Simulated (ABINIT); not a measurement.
# DyN (P-6m2) in ABINIT: a series of runs

Runs on DyN. Level: LDA+U. Tasks: single point.

Everything below comes from runs of ABINIT 10.8.3 (patched build). Logs are shortened: lines on timing, memory, paths and dates and some standing lists are left out, and cuts for length are marked. The log counts tension as positive stress, the text compression.

## (1) The crystal as given

It takes space group P-6m2 (No. 187, hexagonal). The conventional cell has a = 3.292 Å, b = 3.292 Å, c = 3.213 Å, α = 90.00°, β = 90.00°, γ = 120.00°. Dy (site symmetry -6m2) has 6 N at 2.49 Å as nearest neighbours. N (site symmetry -6m2) is surrounded by 6 Dy at 2.49 Å.

The cell comes from a database or a generator and needn't be the stable form of this composition.

## (2) Single point, LDA+U, collinear spin, ferromagnetic start

run.abi reads:

```
pp_dirpath "./"
pseudos "Dy.LDA_PW-JTH.xml, N.LDA_PW-JTH.xml"

acell 3.29173505 3.2917350561 3.21257033 Angstrom
rprim
     1.0000000000     0.0000000000     0.0000000000
    -0.5000000006     0.8660254034     0.0000000000
     0.0000000000     0.0000000000     1.0000000000
ntypat 2
znucl 66 7
natom 2
typat 1 2
xred
     0.0000000000     0.0000000000     0.0000000000
     0.6666666667     0.3333333333     0.5000000000

ecut 26.0
pawecutdg 48.0

kptopt 1
ngkpt 7 7 6
nshiftk 1
shiftk 0.0 0.0 0.0

ixc 7

nband 21
occopt 7
tsmear 0.05 eV

nsppol 2
spinat
     0.0000000000     0.0000000000     5.0000000000
     0.0000000000     0.0000000000     0.0000000000

usepawu 1
lpawu 3 -1
upawu 3.0 0.0 eV
jpawu 0.0 0.0 eV

nstep 100
tolvrs 1.0e-9

iomode 3
prtwf 0
prteig 0
prtebands 0
enunit 2
prtden 1
prtvha 1
prtvclmb 1
prtpot 1
```

Potentials or basis: JTH PAW LDA v2.0.

Launch:

```console
abinit run.abi > log 2>&1
```

run.abo:

```text
.Version 10.8.3 of ABINIT
 Symmetries : space group P-6 m 2 (#187); Bravais hP (primitive hexag.)
================================================================================
 Values of the parameters that define the memory need of the present run
     intxc =       0    ionmov =       0      iscf =      17    lmnmax =      32
     lnmax =       8     mgfft =      30  mpssoang =       4    mqgrid =    3001
     natom =       2  nloc_mem =       2    nspden =       2   nspinor =       1
    nsppol =       2      nsym =      12    n1xccc =       1    ntypat =       2
    occopt =       7   xclevel =       1
       mpw =        1303          nfft =       27000          nkpt =          32
 PAW method is used; the additional fine FFT grid is defined by:
   mgfftf=        40    nfftf =     64000
================================================================================
================================================================================

--------------------------------------------------------------------------------
------------- Echo of variables that govern the present computation ------------
--------------------------------------------------------------------------------
 -outvars: echo values of preprocessed input variables --------
            acell      6.2204777236E+00  6.2204777351E+00  6.0708780839E+00 Bohr
              amu      1.62500000E+02  1.40067400E+01
             ecut      2.60000000E+01 Hartree
           enunit           2
              ixc           7
         kptrlatt        7    0    0      0    7    0      0    0    6
          kptrlen      3.64252685E+01
            lpawu           3      -1
            natom           2
            nband          21
            ngfft          30      30      30
          ngfftdg          40      40      40
             nkpt          32
           nspden           2
           nsppol           2
            nstep         100
             nsym          12
           ntypat           2
           occopt           7
        pawecutdg      4.80000000E+01 Hartree
        prtebands           0
           prteig           0
           prtpot           1
         prtvclmb           1
           prtvha           1
            prtwf           0
            rprim      1.0000000000E+00  0.0000000000E+00  0.0000000000E+00
                      -5.0000000060E-01  8.6602540340E-01  0.0000000000E+00
                       0.0000000000E+00  0.0000000000E+00  1.0000000000E+00
          spgroup         187
           spinat      0.0000000000E+00  0.0000000000E+00  5.0000000000E+00
                       0.0000000000E+00  0.0000000000E+00  0.0000000000E+00
           tolvrs      1.00000000E-09
           tsmear      1.83746611E-03 Hartree
            typat      1  2
            upawu      1.10247967E-01  0.00000000E+00 Hartree
          usepawu           1
           useylm           1
           xangst      0.0000000000E+00  0.0000000000E+00  0.0000000000E+00
                       1.6458675233E+00  9.5024205995E-01  1.6062851650E+00
            xcart      0.0000000000E+00  0.0000000000E+00  0.0000000000E+00
                       3.1102388586E+00  1.7956972466E+00  3.0354390420E+00
             xred      0.0000000000E+00  0.0000000000E+00  0.0000000000E+00
                       6.6666666667E-01  3.3333333333E-01  5.0000000000E-01
            znucl       66.00000    7.00000

================================================================================

 chkinp: Checking input parameters for consistency.

================================================================================
== DATASET  1 ==================================================================

--- !DatasetInfo
iteration_state: {dtset: 1, }
dimensions: {natom: 2, nkpt: 32, mband: 21, nsppol: 2, nspinor: 1, nspden: 2, mpw: 1303, }
cutoff_energies: {ecut:  26.0, pawecutdg:  48.0, }
electrons: {nelect:   2.50000000E+01, charge:   0.00000000E+00, occopt:   7.00000000E+00, tsmear:   1.83746611E-03, }
meta: {optdriver: 0, ionmov: 0, optcell: 0, iscf: 17, paral_kgb: 0, }
...

 Exchange-correlation functional for the present dataset will be:
  LDA: Perdew-Wang 92 LSD fit to Ceperley-Alder data - ixc=7
  J.P.Perdew and Y.Wang, PRB 45, 13244 (1992)

 Real(R)+Recip(G) space primitive vectors, cartesian coordinates (Bohr,Bohr^-1):
[... 153 lines left out ...]

 Occupation matrix for spin  2
     0.00610    0.00000    0.00000    0.00000    0.00000    0.00000    0.00000
     0.00000    0.03480    0.00000    0.00000    0.00000    0.00000    0.00000
     0.00000    0.00000    0.02159    0.00000    0.00000    0.00000    0.00000
     0.00000    0.00000    0.00000    0.98138    0.00000    0.00000    0.00000
     0.00000    0.00000    0.00000    0.00000    0.02159    0.00000    0.00000
     0.00000    0.00000    0.00000    0.00000    0.00000    0.03480    0.00000
     0.00000    0.00000    0.00000    0.00000    0.00000    0.00000    0.98175

================================================================================

 ----iterations are completed or convergence reached----

 Mean square residual over all n,k,spin=   13.603E-09; max=  16.224E-06
 reduced coordinates (array xred) for    2 atoms
       0.000000000000      0.000000000000      0.000000000000
       0.666666666667      0.333333333333      0.500000000000
 rms dE/dt=  2.2248E-26; max dE/dt=  3.4466E-26; dE/dt below (all hartree)
    1       0.000000000000     -0.000000000000      0.000000000000
    2       0.000000000000     -0.000000000000      0.000000000000

 cartesian coordinates (angstrom) at end:
    1      0.00000000000000     0.00000000000000     0.00000000000000
    2      1.64586752332499     0.95024205994831     1.60628516500000

 cartesian forces (hartree/bohr) at end:
    1      0.00000000000000    -0.00000000000000    -0.00000000000000
    2     -0.00000000000000     0.00000000000000    -0.00000000000000
 frms,max,avg= 9.2345155E-28 1.3851773E-27   0.000E+00  0.000E+00  0.000E+00 h/b

 cartesian forces (eV/Angstrom) at end:
    1      0.00000000000000    -0.00000000000000    -0.00000000000000
    2     -0.00000000000000     0.00000000000000    -0.00000000000000
 frms,max,avg= 4.7485788E-26 7.1228682E-26   0.000E+00  0.000E+00  0.000E+00 e/A
 length scales=  6.220477723551  6.220477735079  6.070878083917 bohr
              =  3.291735050000  3.291735056100  3.212570330000 angstroms
 Fermi (or HOMO) energy (hartree) =   0.16198   Average Vxc (hartree)=  -0.42711
 Magnetization (Bohr magneton)=  5.00805943E+00
 Total spin up =  1.50040297E+01   Total spin down =  9.99597028E+00
 Eigenvalues (hartree) for nkpt=  32  k points, SPIN UP:
 kpt#   1, nband= 21, wtk=  0.00340, kpt=  0.0000  0.0000  0.0000 (reduced coord)
  -1.56722   -0.66005   -0.65433   -0.65433   -0.31961   -0.04369   -0.04369   -0.04138
  -0.04138   -0.03236   -0.01282    0.00315    0.11601    0.11601    0.14634    0.16205
   0.28394    0.36822    0.36822    0.42045    0.42045
      occupation numbers for kpt#   1
   1.00000    1.00000    1.00000    1.00000    1.00000    1.00000    1.00000    1.00000
   1.00000    1.00000    1.00000    1.00000    1.00000    1.00000    1.00000    0.47906
   0.00000    0.00000    0.00000    0.00000    0.00000
 prteigrs : prtvol=0 or 1, do not print more k-points.

 Eigenvalues (hartree) for nkpt=  32  k points, SPIN DOWN:
 kpt#   1, nband= 21, wtk=  0.00340, kpt=  0.0000  0.0000  0.0000 (reduced coord)
  -1.49154   -0.60117   -0.59816   -0.59816   -0.31583    0.08584    0.10931    0.11848
   0.11848    0.15930    0.17600    0.20534    0.20534    0.20949    0.21614    0.21614
   0.30868    0.38760    0.38760    0.45384    0.45384
      occupation numbers for kpt#   1
   1.00000    1.00000    1.00000    1.00000    1.00000    1.00000    1.00000    1.00000
   1.00000    0.98033    0.00000    0.00000    0.00000    0.00000    0.00000    0.00000
   0.00000    0.00000    0.00000    0.00000    0.00000
 prteigrs : prtvol=0 or 1, do not print more k-points.

 Fermi (or HOMO) energy (eV) =   4.40764   Average Vxc (eV)= -11.62225
 Eigenvalues (   eV  ) for nkpt=  32  k points, SPIN UP:
 kpt#   1, nband= 21, wtk=  0.00340, kpt=  0.0000  0.0000  0.0000 (reduced coord)
 -42.64613  -17.96091  -17.80528  -17.80528   -8.69709   -1.18881   -1.18881   -1.12603
  -1.12603   -0.88068   -0.34887    0.08575    3.15681    3.15681    3.98206    4.40950
   7.72635   10.01983   10.01983   11.44103   11.44103
 prteigrs : prtvol=0 or 1, do not print more k-points.

 Eigenvalues (   eV  ) for nkpt=  32  k points, SPIN DOWN:
 kpt#   1, nband= 21, wtk=  0.00340, kpt=  0.0000  0.0000  0.0000 (reduced coord)
 -40.58689  -16.35869  -16.27672  -16.27672   -8.59409    2.33574    2.97446    3.22395
   3.22395    4.33479    4.78932    5.58751    5.58751    5.70043    5.88154    5.88154
   8.39957   10.54709   10.54709   12.34974   12.34974
 prteigrs : prtvol=0 or 1, do not print more k-points.

--- !EnergyTerms
iteration_state     : {dtset: 1, }
comment             : Components of total free energy in Hartree
kinetic             :  1.72628730321252E+01
hartree             :  3.36642925979765E+01
xc                  : -8.13184874262359E+00
Ewald energy        : -1.15364246258900E+02
psp_core            :  1.05444771184348E+01
local_psp           : -7.85067548423866E+01
PAW spherical_terms : -1.97657897074073E+01
internal            : -1.60296996802781E+02
'-kT*entropy'       : -1.44930495218986E-05
total_energy        : -1.60297011295830E+02
total_energy_eV     : -4.36190388844721E+03
...

--- !EnergyTermsDC
iteration_state     : {dtset: 1, }
comment             : '"Double-counting" decomposition of free energy'
band_energy         : -6.95560478942505E+00
Ewald energy        : -1.15364246258900E+02
psp_core            :  1.05444771184348E+01
xc_dc               : -3.14809475449744E+01
PAW spherical_terms : -1.70406829063861E+01
internal            : -1.60297004381250E+02
'-kT*entropy'       : -1.44930495218986E-05
total_energy_dc     : -1.60297018874300E+02
total_energy_dc_eV  : -4.36190409466788E+03
...

--- !EnergyTermsWithPAWCore
iteration_state     : {dtset: 1, }
comment             : 'Components of total free energy, including PAW core contributions'
Total energy        : -1.22040433455419E+04
Total energy DC     : -1.22040433531204E+04
Total energy (eV)   : -3.32088937238236E+05
Total energy DC (eV): -3.32088937444456E+05
...

 Cartesian components of stress tensor (hartree/bohr^3)
  sigma(1 1)=  9.35780621E-06  sigma(3 2)=  0.00000000E+00
  sigma(2 2)=  9.35766010E-06  sigma(3 1)=  0.00000000E+00
  sigma(3 3)=  9.83869496E-04  sigma(2 1)=  9.13814306E-11

-Cartesian components of stress tensor (GPa)         [Pressure= -9.8324E+00 GPa]
- sigma(1 1)=  2.75316164E-01  sigma(3 2)=  0.00000000E+00
- sigma(2 2)=  2.75311865E-01  sigma(3 1)=  0.00000000E+00
- sigma(3 3)=  2.89464399E+01  sigma(2 1)=  2.68853451E-06

== END DATASET(S) ==============================================================
================================================================================

 -outvars: echo values of variables after computation  --------
            acell      6.2204777236E+00  6.2204777351E+00  6.0708780839E+00 Bohr
           etotal     -1.6029701887E+02
            fcart      1.3851773283E-27 -7.9973249982E-28 -0.0000000000E+00
                      -1.3851773283E-27  7.9973249982E-28 -0.0000000000E+00
            rprim      1.0000000000E+00  0.0000000000E+00  0.0000000000E+00
                      -5.0000000060E-01  8.6602540340E-01  0.0000000000E+00
                       0.0000000000E+00  0.0000000000E+00  1.0000000000E+00
           strten      9.3578062134E-06  9.3576601030E-06  9.8386949611E-04
                       0.0000000000E+00  0.0000000000E+00  9.1381430625E-11
           xangst      0.0000000000E+00  0.0000000000E+00  0.0000000000E+00
                       1.6458675233E+00  9.5024205995E-01  1.6062851650E+00
             xred      0.0000000000E+00  0.0000000000E+00  0.0000000000E+00
                       6.6666666667E-01  3.3333333333E-01  5.0000000000E-01
 Calculation completed.
```

It took 2.6 min on 1 thread of Arm Neoverse V1, shared host; peak memory 0.16 GiB.

Results:

| Item | Value |
| --- | --- |
| Free energy | -4361.9041 eV |
| Pressure | -9.8 GPa |
| Band gap on the k mesh | 0.03 eV, indirect (least direct gap 0.07 eV) |
| Net moment | 5.01 μB per cell |
| Site moments | Dy +4.96; N +0.00 μB |
| Valence electrons inside the program's atomic spheres | Dy 17.67; N 2.49 |

Stress tensor (GPa, compression positive):
```
 -0.28   0.00   0.00
  0.00  -0.28   0.00
  0.00   0.00 -28.95
```

Eigenvalues of the final occupation matrices:
```
  site  spin  trace                         eigenvalues
atom 1     1   6.95  0.99 0.99 0.99 0.99 0.99 1.00 1.00
atom 1     2   2.08  0.01 0.02 0.02 0.03 0.03 0.98 0.98
```

Caveat: the magnetic or orbital state may not be the lowest; spin-orbit coupling is left out, which moves the levels of the heavy elements; an odd mesh through Γ misses points on the zone boundary, where band edges often lie.

(Part 1 of 2 ends here.)
